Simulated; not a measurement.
## Notes on PH3O3

```
H P O
1.0
     5.91750    0.00000    0.00000
    -2.95875    5.12470    0.00000
     0.00000    0.00000    3.34311
H P O
6 2 6
Direct
  0.23000 0.14000 0.25000
  0.09000 0.23000 0.75000
  0.86000 0.09000 0.25000
  0.77000 0.86000 0.75000
  0.91000 0.77000 0.25000
  0.14000 0.91000 0.75000
  0.33333 0.66667 0.25000
  0.66667 0.33333 0.75000
  0.39450 0.31010 0.25000
  0.08440 0.39450 0.75000
  0.68990 0.08440 0.25000
  0.60550 0.68990 0.75000
  0.91560 0.60550 0.25000
  0.31010 0.91560 0.75000
```

Method: PBE, no spin polarisation; PAW, plane waves to 420 eV, 5×5×8 Γ-centred mesh, cold occupations (width 0.0104 eV), atoms fixed.

Problem. Metal or insulator? Give the gap.

Solution. The gap is 1.96 eV, indirect (the least direct gap found is 2.15 eV). A semilocal functional usually gives too small a gap.

Problem. Give the Bader charges.

Solution. Bader charges in e: P +1.57, H +0.48, O -1.00. In the mean P gives up most and O takes most.

Problem. What is the character of the valence top and the conduction bottom?

Solution. Within 0.7 eV of the edges, the states project mainly on O p (75 %) and P s (22 %) below the gap and on H s (30 %), O p (28 %) and P p (21 %) above it.

Problem. What is the formation energy?

Solution. -0.47 eV an atom against the elements' usual phases (free molecules for gases, crystals otherwise, with no correction for O₂ or N₂), so it is bound against them; other compounds may still compete. Relaxing would lower it.

Problem. What does the stress say?

Solution. The pressure is -0.1 GPa (compression positive), so with the atoms held at these fractions the cell is close to zero pressure; the forces are large, so a full relaxation may end otherwise. The principal stresses -0.7, -0.7, 1.1 GPa differ, so its shape would change too.

Origin: a known structure type with other elements, at an estimated volume, so it need not be a known compound.

The run behind this (14 atoms in its input) took 2.3 min of wall time on one thread (processor not recorded). The program was a development build.
